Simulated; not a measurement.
Charge transition levels of Y started on an Al site in wurtzite AlN

Supercell of 96 atoms (a = 9.341 Å, b = 10.787 Å, c = 9.967 Å, α = 90.00°, β = 90.00°, γ = 90.00°), the single k point (¼, ¼, ¼) without its symmetry partners, the program with PAW and plane waves, without spin–orbit coupling. Each charge state was relaxed with PBEsol; other functionals are single points on PBEsol atoms unless said otherwise; where several starts ran, each row takes the lowest. The valence top and gap of the host come from its small cell on a dense mesh, with the band extrema sought between the mesh points, lined up by the mean potential. Energies hold the monopole and alignment terms (assumed dielectric constant 8.5) and put the Fermi level at the host's valence top.

PBEsol (host gap 4.09 eV):

| charge | energy less that of q = 0 (eV) | moment (μB) | nearest atoms to the placed atom or the middle of the vacant sites (Å) |
| --- | --- | --- | --- |
| 0 | 0.000 | 0 (no spin) | N 2.14, N 2.14, N 2.15, N 2.20 |
| −1* | 4.901 | 1.0 | N 2.16, N 2.16, N 2.21, N 2.24 |

**Question.** Where do the PBEsol transition levels lie? A level (q/q′) is [E(q′) − E(q)]/(q − q′).

**Answer.** Among the charges computed, from the valence top: (0/−1) at 4.90 eV (with a starred state), above the gap.

HSE06 (atoms relaxed with HSE06) (host gap 5.54 eV):

```csv
charge,energy less that of q = 0 (eV),moment (μB),nearest atoms to the placed atom or the middle of the vacant sites (Å)
0,0.000,0 (no spin),"N 2.15, N 2.15, N 2.16, N 2.20"
−1,5.882,1.0,"N 2.16, N 2.17, N 2.22, N 2.24"
```

**Question.** Where do the HSE06 (atoms relaxed with HSE06) transition levels lie? A level (q/q′) is [E(q′) − E(q)]/(q − q′).

**Answer.** Among the charges computed, from the valence top: (0/−1) at 5.88 eV, above the gap.

* the charge sits partly or wholly in a band of the host, so this cell can't place a level with this state, and a match or miss with it says little.

A level within a few tenths of an eV of an edge may be shallow, or near the edge only because that functional's gap is too small. A cell of this size at one k point can't place a shallow carrier.

Semilocal functionals tend to spread a hole or an electron that a hybrid traps.

By PBEsol the host's top filled band at this k point lies 0.20 eV below the valence top and its lowest empty band 0.77 eV above the conduction edge. A charge in those bands shifts the levels by as much, and the point-charge term doesn't apply to it.

A level outside the gap means that one of its two charge states isn't stable for a Fermi level in the gap, in this cell.

Yttrium on the aluminium site behaves as expected of an isovalent substituent: the calculation gives no sign of an electron-trapping level in the gap, and of the two charges computed, the neutral one is favoured for Fermi levels there. Y and Al are both trivalent in the nitride, so the exchange leaves no electron or hole to be compensated. The empty Y 4d states are pushed up by their antibonding interaction with N 2p and probably lie among or above the host's conduction states, rather than splitting off below them.

The main effect of the substitution is therefore one of size. The neutral Y–N distances, 2.14 to 2.20 Å in PBEsol and much the same in HSE06, are well beyond a normal Al–N bond, as the larger Y ion pushes its neighbours outward. They lengthen a little more in the negative cell, which may reflect some Y–N antibonding weight in the added electron, but doesn't establish a bound state. Whether the strained nitrogen neighbours could trap a hole remains open, since no positive charge state was computed.

Wall time of the runs, where recorded: PBEsol single point (3 runs), 0.7 to 31 s each on 7 to 8 threads, plus one NVIDIA GB300 GPU for one of the runs; PBEsol relaxation (2 runs, 96 atoms), 6.2 to 10 s each on one NVIDIA GB200 or GB300 GPU, with 8 threads; HSE06 single point (2 runs), 7 to 11 s each on 7 to 8 threads, plus one NVIDIA GB300 GPU for one of the runs; HSE06 relaxation (4 runs, 96 atoms), 22 s to 4.2 min each on 7 to 8 threads, plus one NVIDIA GB200 or GB300 GPU for 3 of the runs. They ran on 7 to 8 threads of Arm Neoverse V2 (where recorded), plus one NVIDIA GB200 or GB300 GPU for 7 of the runs. Each time covers all that its run computed. Some machines were shared, so the times are rough. The program was a development build.
